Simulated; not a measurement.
A run of the program:

File input:

```
crystal:
  lattice:
    - [0.0, 2.88157, 2.88157]
    - [2.88157, 0.0, 2.88157]
    - [2.88157, 2.88157, 0.0]
  atoms:
    - { symbol: Ti, position: [0.0, 0.0, 0.0] }
    - { symbol: As, position: [0.75, 0.75, 0.75] }
hamiltonian:
  xc: hse06
  pseudopotentials: { kind: paw }
kpoints:
  mp_grid: { grid: [4, 4, 4] }
scf:
  occupations: { method: fermi_dirac, width: 0.05 }
output:
  forces: true
  stress: true
  eigenvalues: true
relax:
  f_tol: 0.01
  max_steps: 40
  cell: { stress_tol: 0.05 }
```

Hardware: 1 × NVIDIA H100 80GB HBM3 with 2 threads of AMD EPYC 7R13 Processor (Zen 3), with other jobs on the host.

Task: Estimate the wall time of this run.

Result: It took 20 s on 1 × NVIDIA H100 80GB HBM3 with 2 threads of AMD EPYC 7R13 Processor (Zen 3), on a shared host, peak memory 1.8 GiB. Counts: scf iterations 62, plane waves 941, k points 8, bands 18, ion steps 4.
